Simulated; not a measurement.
# ThGeO₄ in the zircon structure

Computed with an electronic-structure code (plane waves, PAW, 420 eV cutoff): PBE, scalar-relativistic, no spin polarisation, Γ-centred 4×4×4 mesh, 0.05 eV Gaussian smearing; PAW files: the program's generated set soft_2.

```yaml
crystal:
  lattice:
    - [-3.65388, 3.65388, 3.29864]
    - [3.65388, -3.65388, 3.29864]
    - [3.65388, 3.65388, -3.29864]
  atoms:
    - { symbol: Ge, position: [0.50000, 0.50000, 0.00000] }
    - { symbol: Ge, position: [0.25000, 0.75000, 0.50000] }
    - { symbol: Th, position: [0.75000, 0.25000, 0.50000] }
    - { symbol: Th, position: [0.00000, 0.00000, 0.00000] }
    - { symbol: O, position: [0.13880, 0.32088, 0.81793] }
    - { symbol: O, position: [0.61120, 0.92912, 0.68207] }
    - { symbol: O, position: [0.24705, 0.92912, 0.31793] }
    - { symbol: O, position: [0.50295, 0.32088, 0.18207] }
    - { symbol: O, position: [0.67912, 0.86120, 0.18207] }
    - { symbol: O, position: [0.07088, 0.75295, 0.68207] }
    - { symbol: O, position: [0.07088, 0.38880, 0.31793] }
    - { symbol: O, position: [0.67912, 0.49705, 0.81793] }
```

The start was a prototype's sites filled with these elements; the Crystallography Open Database holds the compound in this structure.

Cell and atoms are those of this level's equilibrium.

The cell has space group I4_1/amd (read at 0.01 Å). In it the stress is 0.02, 0.02, 0.00, 0.00, 0.00, 0.00 GPa and the largest force component 0.007 eV/Å. Each change below starts from this cell, without further relaxation. Stress is in GPa, positive in compression, in the order xx, yy, zz, yz, xz, xy; energies are counted from the cell above.

Problem. One atom was moved along a Cartesian axis, and these forces appeared. Which atom, and about how far?
```
atom  Fx (eV/Å)      Fy      Fz
 Ge1     -0.013   0.000  -0.032
 Ge2      0.641   0.000   0.681
 Th3      0.035   0.000  -0.008
 Th4      0.041   0.000   0.070
  O5     -0.047  -0.043   0.039
  O6      0.078   0.073   0.149
  O7      0.078  -0.073   0.149
  O8     -0.047   0.043   0.039
  O9      0.064   0.000   0.093
 O10      0.042   0.000  -0.070
 O11     -0.848   0.000  -1.109
 O12     -0.026   0.000   0.000
```

Solution. Atom 11 (O) is moved by 0.08 Å along z; the energy changes by 43.4 meV per cell.

Problem. What happens when atom 2 (Ge) is moved by 0.08 Å along y?

Solution. The energy changes by 83.2 meV per cell, and the force on it along the shift is -2.086 eV/Å (−F/u = 26.07 eV/Å²). Stress: -0.03, 0.20, 0.28, 1.47, 0.00, 0.00. The gap on the mesh goes from 3.88 eV to 3.86 eV.
```tsv
atom	Fx (eV/Å)	Fy	Fz
Ge1	0.000	0.085	-0.005
Ge2	0.000	-2.086	-0.351
Th3	0.000	-0.237	0.000
Th4	0.000	0.530	0.007
O5	0.000	-0.022	-0.009
O6	0.000	0.911	0.662
O7	0.000	0.664	-0.371
O8	0.000	-0.036	0.024
O9	-0.009	-0.045	-0.005
O10	-0.031	0.140	0.026
O11	0.031	0.140	0.026
O12	0.009	-0.045	-0.005
```

Problem. What stress follows from an engineering strain of -2 % in xy, atoms carried along?

Solution. 0.01, 0.01, 0.00, 0.00, 0.00, 0.40 GPa; the energy changes by 3.9 meV per cell.
| atom | Fx (eV/Å) | Fy | Fz |
| --- | --- | --- | --- |
| Ge1 | 0.000 | 0.000 | 0.000 |
| Ge2 | 0.000 | 0.000 | 0.000 |
| Th3 | 0.000 | 0.000 | 0.000 |
| Th4 | 0.000 | 0.000 | 0.000 |
| O5 | -0.013 | 0.009 | 0.005 |
| O6 | 0.013 | -0.009 | -0.005 |
| O7 | -0.013 | 0.009 | -0.005 |
| O8 | 0.013 | -0.009 | 0.005 |
| O9 | -0.009 | 0.013 | -0.005 |
| O10 | -0.009 | 0.013 | 0.005 |
| O11 | 0.009 | -0.013 | 0.005 |
| O12 | 0.009 | -0.013 | -0.005 |
The change of the stress over the strain gives a clamped-atom stiffness of about 20 GPa for this component.
In a harmonic crystal the energy would rise by V(½Cε² − σ₀ε), with σ₀ the stress of the unstrained cell, = 4.4 meV, close to the run's value; the rest is anharmonic or numerical.

Problem. What stress follows from an engineering strain of -1 % in yy, atoms carried along?

Solution. 0.28, 3.41, 1.28, 0.00, 0.00, 0.00 GPa; the energy changes by 17.9 meV per cell.
| atom | Fx (eV/Å) | Fy | Fz |
| --- | --- | --- | --- |
| Ge1 | 0.000 | 0.000 | 0.313 |
| Ge2 | 0.000 | 0.000 | -0.313 |
| Th3 | 0.000 | 0.000 | 0.064 |
| Th4 | 0.000 | 0.000 | -0.064 |
| O5 | 0.000 | -0.127 | -0.057 |
| O6 | 0.000 | 0.127 | 0.057 |
| O7 | 0.000 | -0.127 | 0.057 |
| O8 | 0.000 | 0.127 | -0.057 |
| O9 | -0.024 | 0.000 | -0.051 |
| O10 | -0.024 | 0.000 | 0.051 |
| O11 | 0.024 | 0.000 | 0.051 |
| O12 | 0.024 | 0.000 | -0.051 |
The change of the stress over the strain gives a clamped-atom stiffness of about 339 GPa for this component, a secant value that lies under the elastic constant in tension and over it in compression, by several per cent for each per cent of strain.
In a harmonic crystal the energy would rise by V(½Cε² − σ₀ε), with σ₀ the stress of the unstrained cell, = 18.9 meV, close to the run's value; the rest has the sign of the anharmonic part, which a secant stiffness overstates.

Problem. All atoms and the cell are disturbed at random:
```xyz
12
Lattice="-3.6884 3.7120 3.3045 3.7144 -3.6853 3.3036 3.6506 3.6475 -3.2749" Properties=species:S:1:pos:R:3 pbc="T T T"
Ge   -0.0035    0.0405    3.3822
Ge    3.6478    0.0264    1.6837
Th    0.0291    3.6890    1.5985
Th   -0.0935   -0.0562    0.0313
O     3.6650    2.1938   -1.1867
O     3.7960    1.2829    2.7747
O     3.7241   -1.3776    2.8890
O    -0.0421    1.4045    2.1672
O     1.3684    0.0497    4.5780
O     5.0434   -0.0435    0.3537
O     2.3801    0.0454    0.5039
O     2.2836    3.7322    1.1939
```
Give the energy change, the stress and the forces.

Solution. 985.6 meV per cell; stress -0.87, -2.16, -1.12, 1.36, 0.36, 0.63 GPa. The gap on the mesh goes from 3.88 eV to 3.41 eV.
| atom | Fx (eV/Å) | Fy | Fz |
| --- | --- | --- | --- |
| Ge1 | 1.168 | -0.340 | -1.975 |
| Ge2 | 1.072 | -3.098 | -2.376 |
| Th3 | -0.861 | -0.585 | 1.122 |
| Th4 | 1.158 | 0.775 | 0.340 |
| O5 | -0.062 | 2.559 | 1.110 |
| O6 | -0.015 | 2.327 | 1.730 |
| O7 | -0.153 | 0.703 | -0.863 |
| O8 | 0.106 | -1.662 | 0.424 |
| O9 | -1.205 | -0.159 | -0.942 |
| O10 | -0.948 | -0.050 | 1.573 |
| O11 | -0.910 | -0.144 | -0.307 |
| O12 | 0.650 | -0.325 | 0.165 |

Kohn–Sham gaps of semilocal functionals lie under measured ones, often by a third or more. For elements this heavy, spin–orbit coupling would shift levels and gaps; it isn't included here.

Cost: 6 timed runs behind this (PBE single point; inputs of 12 atoms) needed 6.9 to 24 s of wall time each (median 8.4 s), on 8 threads (processor not recorded). The program was a development build.
